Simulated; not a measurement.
# Structure relaxation of MgTe3

Level of theory: DFT PBE, scalar-relativistic, plane waves, PAW. Cutoff 420 eV, Γ-centred k mesh, Gaussian smearing, no spin polarisation in the final step.

The start puts MgTe3 on the BiF3 (D0_3) structure type (Fm-3m, No. 225), with Mg in place of Bi, Te in place of F, at a guessed volume.

```xyz
4
Lattice="0.0000 4.0621 4.0621 4.0621 0.0000 4.0621 4.0621 4.0621 0.0000" Properties=species:S:1:pos:R:3 pbc="T T T"
Mg    0.0000    0.0000    0.0000
Te    4.0621    4.0621    4.0621
Te    2.0310    2.0310    2.0310
Te    6.0931    6.0931    6.0931
```

Cell and atoms relax at zero pressure; the relaxation can't lower the symmetry of the start. After a coarse first stage the cell is made exact in the group found at 0.06 Å.

Formation energies are uncorrected and refer to the elements' standard structures at the same level.

**Question.** Which crystal results?

**Answer.** It keeps Fm-3m (No. 225). The result has the BiF3 (D0_3) structure. Conventional cell: a = 7.597 Å. Around Mg lie 8 Te at 3.29 Å and 6 Te at 3.80 Å; around Te on Wyckoff site b (1 atom of the primitive cell) lie 8 Te at 3.29 Å and 6 Mg at 3.80 Å; Te on Wyckoff site c (2 atoms of the primitive cell) has 4 Mg at 3.29 Å, 4 Te at 3.29 Å and 6 Te at 3.80 Å.

Space group Fm-3m (No. 225). a = 7.597 Å, b = 7.597 Å, c = 7.597 Å, α = 90.00°, β = 90.00°, γ = 90.00°
```json
{"atom": "Mg", "site": "4a", "symmetry": "m-3m", "x": "0.0000", "y": "0.0000", "z": "0.0000"}
{"atom": "Te", "site": "4b", "symmetry": "m-3m", "x": "0.5000", "y": "0.0000", "z": "0.0000"}
{"atom": "Te", "site": "8c", "symmetry": "-43m", "x": "0.2500", "y": "0.7500", "z": "0.7500"}
```

**Question.** What are its volume, energy, density and gap?

**Answer.** The volume per atom is 27.40 Å³. The density is 6.17 g/cm³, the energy over the elements is 0.08 eV/atom and the gap on the 10×10×10 mesh is 0 eV (a metal).

The final run used a 10×10×10 mesh on its 4-atom cell and 0.10 eV smearing. The k mesh leaves about 4 meV/atom of noise in metals. Spin–orbit coupling is left out. Symmetry constrained the relaxation, so the result can be a saddle point.

Cost: 3 runs of about 1.1 core-minutes in all, on AMD EPYC 7R43 (Zen 3) (shared hosts).